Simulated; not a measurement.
Level of theory: DFT PBE, scalar-relativistic, plane waves, PAW. All cells share a 420 eV cutoff and Γ-centred k meshes spaced at most about 0.3 Å⁻¹ (about 0.25 or finer for metals, 2π included). No spin polarisation.

Each guess is relaxed in cell and atoms at zero pressure, on a coarse mesh first where it starts far from rest and then on a converged one. The steps can't lower the symmetry of the start, but it can rise. Energies are static (0 K, no zero-point motion).

Two unrelaxed guesses for TiH5:

Guess 1.

```yaml
crystal:
  lattice:
    - [3.59480, 0.00000, 0.00000]
    - [-1.79740, 3.11319, 0.00000]
    - [0.00000, 0.00000, 4.44717]
  atoms:
    - { symbol: Ti, position: [0.00000, 0.00000, 0.00000] }
    - { symbol: H, position: [0.33333, 0.66667, 0.64762] }
    - { symbol: H, position: [0.66667, 0.33333, 0.64762] }
    - { symbol: H, position: [0.66667, 0.33333, 0.35238] }
    - { symbol: H, position: [0.33333, 0.66667, 0.35238] }
    - { symbol: H, position: [0.00000, 0.00000, 0.50000] }
```

Guess 2.

```yaml
crystal:
  lattice:
    - [-2.13628, 2.13628, 2.60718]
    - [2.13628, -2.13628, 2.60718]
    - [2.13628, 2.13628, -2.60718]
  atoms:
    - { symbol: Ti, position: [0.50000, 0.50000, 0.00000] }
    - { symbol: H, position: [0.75000, 0.25000, 0.50000] }
    - { symbol: H, position: [0.25000, 0.75000, 0.50000] }
    - { symbol: H, position: [0.50000, 0.00000, 0.50000] }
    - { symbol: H, position: [0.00000, 0.50000, 0.50000] }
    - { symbol: H, position: [0.00000, 0.00000, 0.00000] }
```

**Question.** Do they relax into the same structure? If not, which is lower?

**Answer.** No. Guess 1 ends lower, by 0.46 eV/atom. Guess 1: P6/mmm at 8.3 Å³/atom → P6/mmm at 5.1 Å³/atom; Guess 2: I4/mmm at 7.9 Å³/atom → I4/mmm at 5.4 Å³/atom. Counting H atoms around Ti (those within 1.25 times the shortest such distance or 1.15 times the sum of covalent radii; a plus sign parts nearer from farther groups), the end of guess 1 has Ti 14 and the end of guess 2 has Ti 4+10. End of guess 1. Conventional cell: a = 3.006 Å, c = 3.915 Å. Ti has 14 H at 1.96 Å; H on a site of symmetry 3m has 4 H at 1.74–1.83 Å, 3 Ti at 1.96 Å and 4 H at 2.03–2.09 Å; around H on a site of symmetry 6/mmm lie 2 Ti at 1.96 Å and 12 H at 2.03 Å. End of guess 2. Conventional cell: a = 3.736 Å, c = 4.619 Å. Ti is surrounded by 4 H at 1.87 Å, 8 H at 2.20 Å and 2 H at 2.31 Å; H on a site of symmetry -4m2 has 2 H at 1.15 Å (long contacts); H on a site of symmetry mmm has 2 H at 1.15 Å, 2 H at 1.87 Å and 2 Ti at 1.87 Å; 1 more site not described.

Ends held by symmetry can be saddle points. Neither end is the lowest form computed: that has space group P1 (No. 1) and lies 195 meV/atom below the better end. Even the lowest of the cells shown lies +0.04 eV/atom against the elements. With hydrogen, zero-point motion can shift such differences by 10 meV/atom or more. Some types were kept out of the candidates beforehand, so the set may lack a known form.
